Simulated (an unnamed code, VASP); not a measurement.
## SiC2 in VASP and in the unnamed code

INCAR

```
ALGO = Normal ; EDIFF = 1E-6
EDIFFG = -0.04 ; ENCUT = 600
GGA = PE ; IBRION = 2
ISIF = 3 ; ISMEAR = 0
LASPH = T ; LCHARG = F
LREAL = F ; LWAVE = F
NELM = 80 ; NSW = 90
PREC = Accurate ; SIGMA = 0.1
```

Contents of KPOINTS:

```
k-points
0
Gamma
  6 6 2
```

Contents of POSCAR:

```
SiC2
1.0
    2.6876933300      0.0000000000      0.0000000000
   -1.3438466600      2.3276107000      0.0000000000
    0.0000000000      0.0000000000     13.0514391000
Si C
2 4
Direct
    0.3333333300      0.6666666700      0.2500000000
    0.6666666700      0.3333333300      0.7500000000
    0.3333333300      0.6666666700      0.9166666700
    0.3333333300      0.6666666700      0.5833333300
    0.6666666700      0.3333333300      0.0833333300
    0.6666666700      0.3333333300      0.4166666700
```

Input for the unnamed code:

```yaml
crystal:
  lattice:
    - [2.68769333, 0.0, 0.0]
    - [-1.34384666, 2.3276107, 0.0]
    - [0.0, 0.0, 13.0514391]
  atoms:
    - { symbol: Si, position: [0.33333333, 0.66666667, 0.25] }
    - { symbol: Si, position: [0.66666667, 0.33333333, 0.75] }
    - { symbol: C, position: [0.33333333, 0.66666667, 0.91666667] }
    - { symbol: C, position: [0.33333333, 0.66666667, 0.58333333] }
    - { symbol: C, position: [0.66666667, 0.33333333, 0.08333333] }
    - { symbol: C, position: [0.66666667, 0.33333333, 0.41666667] }
basis:
  ecutwfc: 420
kpoints:
  mp_grid: { grid: [6, 6, 2] }
hamiltonian:
  xc: pbe
scf:
  occupations: { method: gaussian, width: 0.1 }
  lower_state_search: "off"
output:
  forces: true
  stress: true
  eigenvalues: true
relax:
  adjacent_minimum: "off"
  f_tol: 0.04
  max_steps: 70
  cell: { stress_tol: 0.4 }
```

Alike in both runs: task relaxation of cell and atoms; functional PBE; k mesh 6 × 6 × 2; occupations gaussian, width 0.1 eV; no spin polarisation.

|  | VASP | unnamed code |
| --- | --- | --- |
| version | VASP 6.6.1 | unnamed code |
| potentials or method | VASP PAW PBE potentials, release 64 (Si, C) | scalar-relativistic, plane waves, PAW |
| plane-wave cutoff (eV) | 600 | 420 |
| valence electrons in the cell | 24 | 24 |

```tsv
	VASP	unnamed code	unnamed code less VASP
gap on the k mesh at the Fermi level, each at its own relaxed structure (eV)	none	none	-
relaxed volume (Å³/atom)	8.43	8.43	+0.001
relaxed cell length with the largest relative difference (Å)	8.907	8.915	+0.0086
energy change over the relaxation (meV/atom)	-3248	-3249	-0.5
```

A gap of «none» marks a metal or a gap that the smearing closes.

Caveats: the k mesh is coarse (spacing up to 0.45 Å⁻¹), so the values aren't converged; the volume moved by over 15 % (VASP).

Run times:

|  | VASP | unnamed code |
| --- | --- | --- |
| wall time | not given | 17 s |
| run on | 1 core | 1 thread |
| processor | AMD EPYC 7R13 (Zen 3) | Intel Xeon 6975P-C (Granite Rapids) |
| launch command | `mpirun -np 1 vasp_std > vasp.out` | `dft run input.yaml --threads 1 --pin off --max-ram 2560MiB --backend cpu --events-out ev --progress --plain --runs-dir out` |

Each run was timed once on a shared host, so it is rough. The unnamed code's time covers its whole relaxation, of 21 steps. The unnamed code was a development build.
